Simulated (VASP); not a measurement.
VASP inputs for SnTe$_{2}$ (distorted CdCl2 (3R octahedral) bulk)

INCAR

```
LCHARG = .TRUE.
LREAL = .FALSE.
NSW = 0
LWAVE = .FALSE.
ISIF = 2
ISMEAR = -1
ENCUT = 520
SIGMA = 0.02
PREC = Accurate
LELF = .TRUE.
IBRION = -1
LASPH = .TRUE.
NELM = 120
EDIFF = 1E-7
NBANDS = 20
GGA = PE
```

KPOINTS

```
KPOINTS created by Atomic Simulation Environment
0
Gamma
6 6 6
0 0 0
```

POSCAR

```
Sn Te
 1.0000000000000000
     2.1829000000000001    1.1560999999999999    6.2374000000000001
    -2.0798999999999999    1.2044999999999999    6.1939000000000002
     0.0933000000000000   -2.4664000000000001    6.2359000000000000
 Sn  Te
   1   2
Cartesian
 -2.0613693199999998  1.1867877199999999  6.1941842500000002
  0.0507449700000000 -0.0093795000000000  4.4782113299999997
  0.1264144200000002 -0.0909182300000002 14.1781879899999996
```

VASP ran with the recommended PBE PAW datasets (26 valence electrons in the cell).

Problem. Estimate the main results of this run.

Solution. gap between bands v and c on the k mesh -0.86 eV (bands overlap: a metal); least direct gap on the k mesh 0.04 eV; pressure 0.8 GPa; largest force 0.27 eV/Å.

The PBE single point behind this (3 atoms in its input) took 2.9 min on one MPI rank of Intel Xeon 6975P-C. Launch command: `mpirun -np 1 vasp_std`. The host was shared with other jobs.
